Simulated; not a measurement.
# AlB2-type EuGe2

Method: PBE, scalar-relativistic; collinear spin; PAW, 420 eV, 10×10×8 k-mesh, Gaussian smearing of 0.05 eV. The datasets are the program's generated set soft_2.

```yaml
crystal:
  lattice:
    - [4.41491, 0.00000, 0.00000]
    - [-2.20745, 3.82342, 0.00000]
    - [0.00000, 0.00000, 4.21705]
  atoms:
    - { symbol: Eu, position: [0.00000, 0.00000, 0.00000] }
    - { symbol: Ge, position: [0.33333, 0.66667, 0.50000] }
    - { symbol: Ge, position: [0.66667, 0.33333, 0.50000] }
```

The cell came from substitution into a structure type; no database entry of this phase was matched, which doesn't show that none exists.

Magnetic state: ferromagnetic, site spin moments Eu 6.73 μB.

The run above is the reference. The same cell was run again with other input settings; several of them aren't fit for production, so the rows show the settings' effect and aren't properties of the material.

| keys changed | outcome | ΔE (meV/atom) | P (GPa) | gap on the mesh (eV) | cell moment (μB) | largest force component (eV/Å) | SCF iterations | rough core-seconds | new warnings |
| --- | --- | --- | --- | --- | --- | --- | --- | --- | --- |
| none (reference) | converged | 0.0 | 0.0 | metal | 6.87 | 0.000 | – | – | – |
| scf.lower_state_search: "light"; hamiltonian.xc: "pbe" → "r2scan" | converged | – | -0.9 | metal | 6.90 | 0.000 | 18 | 70 | cutoff below recommended |
| hamiltonian.dispersion: "d3bjatm" | converged | – | -2.1 | metal | 6.87 | 0.000 | 12 | 30 | – |
| scf.mixing.algorithm: "broyden"; scf.mixing.beta: 0.1; scf.mixing.ndim: 4 | converged | 0.0 | 0.0 | metal | 6.87 | 0.000 | 28 | 60 | – |
| scf.mixing.preconditioner: "kerker_dos" | converged | 0.0 | 0.0 | metal | 6.87 | 0.000 | 12 | 30 | – |

ΔE is the energy with the smearing extrapolated to zero. It is left out where the change alters the Hamiltonian or the spin treatment. The varied runs start from atomic densities (corrected by the program's trained start where that serves), with the default search for lower states unless a row changes it, while the reference went on from a saved state, so a magnet may end in another state whatever the setting.

Question: What happens with these changes: hamiltonian.hubbard: {"sites": [{"species": "Eu", "l": "f", "u_eff": 5.0}], "double_counting": "fll"}?

Answer: outcome converged, P (GPa) 1.9, gap on the mesh (eV) metal, cell moment (μB) 7.02, largest force component (eV/Å) 0.000, SCF iterations 14, rough core-seconds 60, new warnings filled band counts differ across k points.

The pair part of a dispersion correction pulls inward (a three-body part mostly pushes out), and in metals and ionic crystals with large ions it often overbinds.

2 further runs (cut off, refused for memory, with changed atoms or starts, or in doubt) are left out.

Of the reference: Without a U the 4f levels of Eu lie too near the Fermi level, so their share of the states there, and what hangs on it, is overstated. These numbers lack spin–orbit coupling. The run wasn't fully tested for a lower electronic state. Site moments are of spin, integrated over atomic spheres. The moments were started parallel, and the real magnetic order may be another.

Hardware used for the timed runs behind this: 2 threads of Arm Neoverse V2. The hosts were shared with other jobs. The program was a development build.
